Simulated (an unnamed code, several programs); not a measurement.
CsCdF3, cubic perovskite, relaxed with r2SCAN in the unnamed code (plane waves, PAW): space group Pm-3m (No. 221), cubic; a = 4.476 Å in the conventional setting, 17.94 Å³ an atom. Around Cs lie 12 F at 3.17 Å; around Cd lie 6 F at 2.24 Å; around F lie 2 Cd at 2.24 Å and 4 Cs at 3.17 Å. The cell was then scaled with its shape and fractional coordinates held. No spin polarisation. The prototype was imposed, so other structures may be more stable.

```
V (Å³/atom)  E (meV/atom)
     16.863         14.82
     17.939          0.00
     18.477          3.09
     19.016         11.69
```

(1) Pass a cubic E = c₀ + c₁u + c₂u² + c₃u³, with u = V − 18.074 Å³, through these points.

(2) Where is the minimum, and what bulk modulus follows?

(3) Predict the energy and the pressure at the withheld volume, 17.401 Å³.

## Answers

(1) c₀ = 0.20, c₁ = +2.962, c₂ = 10.949, c₃ = -1.2124 (meV and Å³).

(2) dE/du = 0 at u = -0.132, so V₀ = 17.94 Å³. B = V₀ d²E/dV² = 17.94 × (2c₂ + 6c₃u) = 17.94 × 22.861 = 410 meV/Å³, and 1 meV/Å³ is 0.16022 GPa: 66 GPa. A third-order Birch-Murnaghan fit to all five points gives 17.94 Å³ and 65 GPa.

(3) With u = -0.673: E ≈ 3.54 meV and P = −dE/dV ≈ +2.15 GPa. The run gives 3.47 meV and, from its stress, +2.14 GPa.

Cost: 5 of the runs behind this (r2SCAN single point; inputs of 5 atoms) needed 3 to 3.8 s of wall time each (median 3.7 s), on 2 threads of Arm Neoverse V2. Launch command: `dft run input.yaml --threads 2 --pin off --max-ram 3686MiB --backend cpu --events-out ev --progress --plain --runs-dir out`. The hosts were shared, and the unnamed code was a development build.
